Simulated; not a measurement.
## ¹⁴N nuclear quadrupole resonance in Ge₃N₄ under strain

Cell: a structure deposited in the COD, relaxed with PBE at fixed cell and then changed (z stretched by 2 %, ions relaxed).

```
Ge N
1.0
    -3.43260    3.43260    3.50125
     3.43260   -3.43260    3.50125
     3.43260    3.43260   -3.50125
Ge N
6 8
Direct
  0.25000 0.12640 0.87640
  0.87360 0.25000 0.12360
  0.75000 0.37360 0.62360
  0.62640 0.75000 0.37640
  0.12500 0.87500 0.25000
  0.37500 0.62500 0.75000
  0.55577 0.55651 0.55520
  0.44349 0.49869 0.99926
  0.50131 0.00057 0.94480
  0.99943 0.44423 0.50074
  0.94423 0.49943 0.00074
  0.05651 0.05577 0.05520
  0.99869 0.94349 0.49926
  0.50057 0.00131 0.44480
```

Atoms are numbered from 1 in the order listed; like atoms form one site, named after its first atom.

Level of theory: DFT, PBE, plane waves and PAW, scalar-relativistic, 420 eV cutoff, Γ-centred 6×6×6 k-points, Fermi–Dirac smearing 0.02 eV.

¹⁴N: I = 1, Q = 20.44 mb (year-2017 value). Static lattice, zero field.

(1) At which frequencies do the ¹⁴N NQR lines lie?

## Answers

(1) For I = 1 the lines are ν± = (3/4)|C_Q|(1 ± η/3) and ν₀ = |C_Q|η/2.

```tsv
site	atoms	V_zz (10²¹ V/m²)	C_Q (MHz)	η	line frequencies (MHz)
N	7, 8, 9, 10, 11, 12, …	-8.88	-4.39	0.04	0.0793, 3.25, 3.33
```

At N V_zz stands upright on the plane through its three neighbours (within 1°).

The run behind this (14 atoms in its input) took 34 s on 4 threads of Arm Neoverse V1, with a peak memory of 0.87 GiB. Command: `dft run input.yaml --threads 4 --pin off --max-ram 8192MiB --backend cpu --events-out ev --progress --plain --runs-dir out`. The host was shared, so the time is rough. The program was a development build.
